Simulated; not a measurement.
Single point with PBE, no spin polarisation. Cutoff 420 eV, PAW datasets, 5×5×5 Γ-centred k mesh, fermi-dirac filling (width 0.1 eV).

Computed maps in the lattice plane spanned by a (left to right, 5.66 Å, 17 points from zero) and b (bottom to top, 5.66 Å, 17 points from zero), 78° apart, at height 0.750 along c. The fields are smooth PAW ones with compensation charges, not the true ones near nuclei.

Valence density. Digits on a logarithmic scale: 0 up to 0.03 e/Å³, each further digit a factor of 1.6, 9 from 1.3 e/Å³ up:
```
56777653359999423
57777764336997324
57744775423443224
57743676432111123
46776776532210013
35677766544211012
23456666554321011
33344555665432112
75323345665432246
99632244555432269
99941223444432279
99941112333321259
99731011222211126
44321000122221002
22222111146752001
23443321269996211
35555432379999422
```

ELF. Ten even steps from '0' (0.00) to '9' (0.91):
```
89999995026446105
99857997104665007
99500587400120018
99700276420000038
99952575321100037
89987764322110015
25776543222211000
00144332222221000
52002222222221004
66400122222220046
24610112222220046
44620011222210026
66500001110000004
01000000000000000
00013310004420000
35788750046664001
78999982056246003
```

Q: The cell is Na₂PAu. Which atoms lie within 0.2 Å of this plane, and where (fractions of a and b)?

A: P at (0.21, 0.79), Na at (0.66, 0.98), Na at (0.02, 0.34). The whole cell:
```
CELL_PARAMETERS angstrom
4.38982 3.57752 0.00000
4.38982 -3.57752 0.00000
0.00000 0.00000 -5.52666
ATOMIC_POSITIONS crystal
P 0.20760 0.79240 0.75000
P 0.79240 0.20760 0.25000
Au 0.50000 0.50000 0.00000
Au 0.50000 0.50000 0.50000
Na 0.66140 0.98360 0.75000
Na 0.33860 0.01640 0.25000
Na 0.98360 0.66140 0.25000
Na 0.01640 0.33860 0.75000
```

Origin: a known structure type with other elements, at an estimated volume, so it need not be a known compound.

The run behind this (8 atoms in its input) took 86 s (wall time) on one thread (processor not recorded). The program was a development build.
